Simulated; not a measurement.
# MgPd2, a known structure type with other elements, at an estimated volume

```
Mg Pd
1.0
     0.00000    0.00000    3.85019
     2.70251    0.00000    0.00000
     1.35125    4.05081   -1.92509
Mg Pd
1 2
Direct
  0.00000 0.00000 0.00000
  0.35300 0.64700 0.70600
  0.64700 0.35300 0.29400
```

Single point with PBE, non-collinear spin. Cutoff 420 eV, PAW datasets, 7×7×7 Γ-centred k mesh, fermi-dirac filling (width 0.1 eV).

The state carries no moments; the state need not be the lowest.

**Question.** Describe some of the short contacts.

**Answer.** Pd–Pd at 2.38 Å: least valence density 0.61 e/Å³ and ELF 0.22 there. Mg–Pd at 2.64 Å: least valence density 0.19 e/Å³ and ELF 0.08 there. Mg–Mg at 2.70 Å: least valence density 0.13 e/Å³ and ELF 0.26 there. These are pseudo-fields; inside the PAW spheres they differ from the all-electron ones.

**Question.** What happens at the Fermi level?

**Answer.** It is a metal, with about 1.4 states/eV a cell as the mean within 0.25 eV of the Fermi level.

**Question.** Is the cell too large or too small?

**Answer.** The pressure is 25.9 GPa (compression positive), so with the atoms held at these fractions the cell would first expand; the forces are large, so a full relaxation may end otherwise. The principal stresses 16.2, 24.2, 37.2 GPa differ, so its shape would change too.

**Question.** Is it stable against the elements?

**Answer.** -0.25 eV an atom against the elements' usual phases (free molecules for gases, crystals otherwise, with no correction for O₂ or N₂), so it is bound against them; other compounds may still compete. Relaxing would lower it.

**Question.** Where is the largest force?

**Answer.** The largest is on Pd2 (and as large on other atoms): 3.69 eV/Å, components (0.00, -3.69, 0.00). It makes 180° with the line to a nearest neighbour, Pd3 at 2.38 Å, pointing away from it.

Origin: a known structure type with other elements, at an estimated volume, so it need not be a known compound. Caveats: the k mesh is coarse if the cell is a metal; atoms or cell far from equilibrium.

Run time: the run behind this (3 atoms in its input) took 35 s on 2 threads of Intel Xeon Platinum 8488C (Sapphire Rapids), with a peak memory of 0.61 GiB. Launch command: `dft run input.yaml --threads 2 --pin off --max-ram 5120MiB --backend cpu --events-out ev --progress --plain --runs-dir out`. The host was shared, and the program was a development build.
